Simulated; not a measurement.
## An Al vacancy and a N vacancy, 5.69 Å apart on the ideal sites in zincblende AlN, 62 atoms, charge 0

All numbers come from an electronic-structure code (PAW, plane waves, no spin–orbit coupling) at the single k point (¼, ¼, ¼) without its symmetry partners. The atoms were relaxed with PBEsol in a fixed cell; other functionals are single points on those atoms unless said otherwise. The valence top and gap of the host come from its small cell on a dense mesh, with the band extrema sought between the mesh points, lined up by the mean potential, PBEsol gap 3.19 eV, r²SCAN gap 3.94 eV.

Cell: a = 8.755 Å, b = 8.755 Å, c = 8.755 Å, α = 90.00°, β = 90.00°, γ = 90.00°.

Nearest atoms after relaxation, from the placed atom (for vacancies from the middle of the vacant sites): Al at 1.81 Å, N at 1.81 Å, N at 1.81 Å, Al at 1.81 Å, Al at 1.81 Å, N at 1.82 Å, Al at 2.88 Å, Al at 2.88 Å.

Chemical potentials μ are those of reference phases of the elements at zero temperature by the same functional (the usual solids, diamond for C, grey Sn, and the molecules H2, N2, O2, F2, Cl2, Br2 and S8).

```csv
functional,E(defect) − E(host) − Σ nμ + q·E_VBM (eV),monopole (eV),alignment (eV),formation energy at E_F = VBM (eV),moment (μB),"wall time, shared host"
PBEsol,12.80,0.00,0.00,12.80,2.0,68 s on 7 threads of Neoverse-V2 (relaxation)
```

Task: Estimate the formation energy and moment that r²SCAN gives on these atoms.

Result: 13.45 eV at E_F = VBM, moment 2.0 μB.

r²SCAN one-electron levels near the gap (the ten most localised at most), from the host's valence top:

| level (eV) | spin | filling | atoms sharing it | element of the atom with most weight |
| --- | --- | --- | --- | --- |
| -0.15 | up | 1.00 | 11.6 | N |
| -0.07 | up | 1.00 | 7.0 | N |
| -0.06 | up | 1.00 | 11.5 | N |
| -0.04 | down | 1.00 | 6.8 | N |
| -0.03 | down | 1.00 | 6.7 | N |
| 1.09 | up | 1.00 | 2.1 | N |
| 1.49 | down | 0.91 | 2.9 | N |
| 1.54 | down | 0.07 | 3.6 | N |
| 1.55 | down | 0.02 | 3.8 | N |
| 4.22 | down | 0.00 | 13.2 | Al |

All elements are taken at their own reference at once; growth conditions shift these energies, within the limits that competing phases set.

One k point and a cell of this size can leave errors of several tenths of an eV in such numbers.
